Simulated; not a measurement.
The calculation used an electronic-structure code, DFT PBE, scalar-relativistic, plane waves, PAW. Settings: cutoff 420 eV, Γ-centred meshes spaced at most about 0.3 Å⁻¹, and about 0.25 Å⁻¹ or finer for metals (2π included), Gaussian smearing. No spin polarisation.

These are static total energies at zero pressure.

Compare these two cells of MgCd3Se4, each relaxed at this level.

A.

```yaml
crystal:
  lattice:
    - [6.14276, 0.00000, 0.00000]
    - [0.00000, 6.14276, 0.00000]
    - [0.00000, 0.00000, 6.14276]
  atoms:
    - { symbol: Mg, position: [0.00000, 0.00000, 0.00000] }
    - { symbol: Cd, position: [0.00000, 0.50000, 0.50000] }
    - { symbol: Cd, position: [0.50000, 0.00000, 0.50000] }
    - { symbol: Cd, position: [0.50000, 0.50000, 0.00000] }
    - { symbol: Se, position: [0.75532, 0.75532, 0.24468] }
    - { symbol: Se, position: [0.75532, 0.24468, 0.75532] }
    - { symbol: Se, position: [0.24468, 0.75532, 0.75532] }
    - { symbol: Se, position: [0.24468, 0.24468, 0.24468] }
```

B.

```yaml
crystal:
  lattice:
    - [-2.84206, 2.84206, 5.70284]
    - [2.84206, -2.84206, 5.70284]
    - [2.84206, 2.84206, -5.70284]
  atoms:
    - { symbol: Mg, position: [0.00000, 0.00000, 0.00000] }
    - { symbol: Cd, position: [0.75000, 0.25000, 0.50000] }
    - { symbol: Cd, position: [0.25000, 0.75000, 0.50000] }
    - { symbol: Cd, position: [0.50000, 0.50000, 0.00000] }
    - { symbol: Se, position: [0.50000, 0.00000, 0.50000] }
    - { symbol: Se, position: [0.00000, 0.50000, 0.50000] }
    - { symbol: Se, position: [0.24337, 0.24337, 0.00000] }
    - { symbol: Se, position: [0.75663, 0.75663, 0.00000] }
```

**Question.** Which form is favoured at zero pressure, and by what margin per atom?

**Answer.** A is lower, by 124 meV/atom. A has Mg and Cd ordered on zinc blende sites, space group P-43m (No. 215), 29.0 Å³/atom and a gap of 0.99 eV on its mesh; B has Mg and Cd ordered on rock salt sites, space group I4/mmm (No. 139), 23.0 Å³/atom and no gap. Counting Se atoms around Cd and Mg (those within 1.25 times the shortest such distance or 1.15 times the sum of covalent radii, 1.27 where that leaves under three), A has Mg 4, Cd 4 and B has Mg 6, Cd 6. The lower one is the more open, so pressure narrows the difference. In A, around Mg lie 4 Se at 2.60 Å; Cd has 4 Se at 2.68 Å; Se is surrounded by 1 Mg at 2.60 Å and 3 Cd at 2.68 Å. In B, Mg has 6 Se at 2.78–2.84 Å; Cd on a site of symmetry -4m2 is surrounded by 6 Se at 2.84–2.85 Å; Se on a site of symmetry mmm is surrounded by 2 Mg at 2.84 Å and 4 Cd at 2.84–2.85 Å; 2 more sites not described. Both come from invented guesses. Shaken at random and relaxed again, A came back.

Kohn–Sham gaps at this level usually fall short of measured ones. The zero gap of I4/mmm may come from the functional, which often closes small gaps. Cells without such a test can be saddle points.
